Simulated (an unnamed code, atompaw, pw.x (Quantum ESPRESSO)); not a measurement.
From atom to crystal: PAW (atompaw) potential for arsenic

- Element: arsenic (As)
- Generator: atompaw 4.2.0.5
- Type: PAW
- Functional: PBE
- Relativity: scalar-relativistic
- Frozen core: [Ar] 3d10
- Valence charge: 5
- Reference configuration: 4s2 4p3
- Partial waves: 4s (bound): rc 2.20 bohr; 4s channel at 0.3 Ry: rc 2.20 bohr; 4p (bound): rc 2.15 bohr; 4p channel at 0.95 Ry: rc 2.15 bohr; 4d channel at 0.5 Ry: rc 2.20 bohr
- Local potential: troulliermartins scheme with l = 3 at 0 Ry, radius 1.60 bohr
- Core correction: smooth core density matched at 1.10 bohr
- Augmentation charge: besselshape compensation charge, radius 1.65 bohr; PAW radius 2.20 bohr; waves and projectors: custom rrkj vanderbiltortho

Atomic tests: cutoffs needed: 10 Ry and 15 Ry (the cutoffs (Ry, on a coarse ladder) from which the occupation-weighted sum of valence levels, in a spherical-Bessel basis at the reference potential, stays within 10 and 1 mRy of its value at 400 Ry); ghost test: no extra level below or beside the all-electron valence levels (s, p, d, f tested) (spherical-Bessel basis up to 400 Ry, 20 bohr box); lowest eigenvalue of the overlap operator: 0.25 (s channel).

Crystal test: fcc As in pw.x 7.5, no spin, 13³ k-points, Fermi–Dirac smearing 0.01 Ry, cutoffs 40/400 Ry. The reference is all-electron LAPW (unnamed code) with the same functional, mesh and smearing; V0 and B0 come from Birch–Murnaghan fits to the pressures at five volumes. Errors are pseudo minus all-electron; Δ is the rms difference of the E(V) curves that follow from these fits, minima aligned, over ±6 % about the mean V0. Mesh and smearing are coarse, so the numbers serve the comparison and aren't converged zero-temperature values; the lattice is a test structure that the element need not adopt.

```json
{"V (Å³/atom)": "18.435", "P all-electron (GPa)": "4.26", "P pseudo (GPa)": "3.30"}
{"V (Å³/atom)": "18.920", "P all-electron (GPa)": "1.91", "P pseudo (GPa)": "1.03"}
{"V (Å³/atom)": "19.405", "P all-electron (GPa)": "-0.16", "P pseudo (GPa)": "-0.96"}
{"V (Å³/atom)": "19.890", "P all-electron (GPa)": "-1.97", "P pseudo (GPa)": "-2.71"}
{"V (Å³/atom)": "20.375", "P all-electron (GPa)": "-3.54", "P pseudo (GPa)": "-4.23"}
```

All-electron: a0 = 4.263 Å (V0 = 19.37 Å³/atom), B0 = 77.8 GPa.

Pseudopotential: mean pressure error (GPa): -0.82; a0 (Å): 4.248; a0 error (%): -0.35; B0 error (%): +0.8; Δ (meV/atom): 3.5.

**Question.** At the middle volume, how do free energy and pressure move when the wave cutoff is lowered (ecutrho held at 400 Ry)?

**Answer.**

```json
{"cutoff (Ry)": "18", "shift of F (meV/atom)": "+3.9", "shift of P (GPa)": "-0.02"}
{"cutoff (Ry)": "24", "shift of F (meV/atom)": "+2.4", "shift of P (GPa)": "+0.02"}
{"cutoff (Ry)": "32", "shift of F (meV/atom)": "+0.6", "shift of P (GPa)": "-0.00"}
```

The run at the middle volume (84 k-points, 7 iterations) took about 5.5 s on one core of a shared host (Intel(R) Xeon(R) 6975P-C, 192 threads, 378 GiB, load 66).
